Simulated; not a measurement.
Method: DFT PBE, scalar-relativistic, plane waves, PAW. All cells share a 420 eV cutoff and Γ-centred k meshes spaced about 0.3 Å⁻¹ or finer (0.25 for metals, 2π included). Collinear spin in cells that started with moments and kept them past the coarse steps, no spin elsewhere.

All energies are static (0 K, no zero-point motion). All come from trial cells, and lower structures may exist.

Question: These unrelaxed guesses for VSnTe3 are each relaxed within their symmetry. Order them by the energy at which they end, lowest first.
A.

```
V Sn Te
1.0
     4.05000    0.00000    0.00000
    -2.02500    3.50740    0.00000
     0.00000    0.00000    9.80000
V Sn Te
1 1 3
Direct
  0.33333 0.66667 0.16500
  0.00000 0.00000 0.52000
  0.00000 0.00000 0.00000
  0.66667 0.33333 0.33000
  0.33333 0.66667 0.69000
```

B.

```
V Sn Te
1.0
     3.50000    2.02073    6.60000
    -3.50000    2.02073    6.60000
     0.00000   -4.04145    6.60000
V Sn Te
2 2 6
Direct
  0.66670 0.66670 0.66670
  0.33330 0.33330 0.33330
  0.93000 0.93000 0.93000
  0.07000 0.07000 0.07000
  0.27900 0.54700 0.91500
  0.54700 0.91500 0.27900
  0.91500 0.27900 0.54700
  0.72100 0.45300 0.08500
  0.45300 0.08500 0.72100
  0.08500 0.72100 0.45300
```

C.

```
V Sn Te
1.0
     3.50000   -6.06000    0.00000
     3.50000    6.06000    0.00000
    -2.16312    0.00000    6.65740
V Sn Te
2 2 6
Cartesian
  3.5000 -2.0240 0.0000
  3.5000 2.0240 0.0000
  4.8361 0.0000 5.2593
  0.0007 0.0000 1.3981
  3.5933 -2.1816 4.9265
  3.5933 2.1816 4.9265
  0.3593 0.0000 4.9265
  1.2436 -2.1816 1.7309
  1.2436 2.1816 1.7309
  4.4776 0.0000 1.7309
```

Answer: A (ends in P3m1, 0 meV/atom), C (ends in C2/m, 49 meV/atom), B (ends in R-3, 81 meV/atom).

No dispersion correction is applied, so the spacing and binding between layers, chains or molecules are poorly described (P3m1, R-3), and this can change margins and order among such cells. These runs have no spin–orbit coupling, which can matter for Te. The magnetic state reached may not be the lowest. The P3m1 cell has imaginary phonons, to 74i cm⁻¹ on its k mesh, which in a cell without a gap can be an artefact. Without a clear test, and held by symmetry: C2/m and R-3.

Some candidate types were left out of the draw beforehand, so a known form may be missing.

Timing: 6 of the runs behind this (PBE cell relaxation; inputs of 5 to 10 atoms) took 48 s to 18 min of wall time each (median 4.1 min), on one thread of Intel Xeon 6975P-C (Granite Rapids). Launch command: `dft run input.yaml --threads 1 --pin off --max-ram 2560MiB --backend cpu --events-out ev --progress --plain --runs-dir out`. The hosts were shared, and the program was a development build.
